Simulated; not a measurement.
Forms of Li₄Si: one energy to predict

Theory: DFT PBE, scalar-relativistic, plane waves, PAW. All cells share a 420 eV cutoff and Γ-centred k meshes spaced at most about 0.3 Å⁻¹ (about 0.25 or finer for metals, 2π included). No spin polarisation.

All energies are static (0 K, no zero-point motion). Rows are sorted by volume; energies count from the lowest form computed. Coordination counts Li atoms around Si (those within 1.25 times the shortest such distance or 1.15 times the sum of covalent radii; a plus sign parts nearer from farther groups).

```
row    form    source  atoms  coordination  V (Å³/atom)  gap on mesh (eV)  ΔE (meV/atom)
  1  P4/mnc  invented     10         Si 12         15.0                 0             88
  2    R-3m  invented      5        Si 8+6         15.1                 0              1
  3    I4/m  invented      5         Si 12         15.3                 0              0
  4     R3m  invented      5       Si 10+3         16.1                 0              ?
  5    Pmmn  invented     10        Si 6+4         18.7                 0            101
  6   Im-3m  invented      5          Si 8         20.8              0.34            115
  7   Pm-3m  invented      5          Si 6         22.6                 0            258
```

The cell of row 4:

```
Li Si
1.0
     2.58571    1.49286    3.47516
    -2.58571    1.49286    3.47516
     0.00000   -2.98573    3.47516
Li Si
4 1
Direct
  0.29258 0.29258 0.29258
  0.67859 0.15882 0.67859
  0.67859 0.67859 0.15882
  0.15882 0.67859 0.67859
  0.05135 0.05135 0.05135
```

Question: Estimate the missing energy, and say where the row ranks.

Answer: 100 meV/atom, which puts it above row 1 and level, within the accuracy, with row 5. Counting Li atoms around Si, row 4 has Si 10+3 and the lowest form (row 3) has Si 12.

An observed structure of this formula, if there is one, may be missing.

The k mesh leaves some 4 meV/atom of noise in the energy of each metallic cell. Kohn–Sham gaps at this level usually fall short of measured ones. The zero gap of Pm-3m may come from the functional, which often closes small gaps. Cells relaxed within their symmetry can be saddle points. Some candidate types were left out of the draw beforehand, so a known form may be missing.
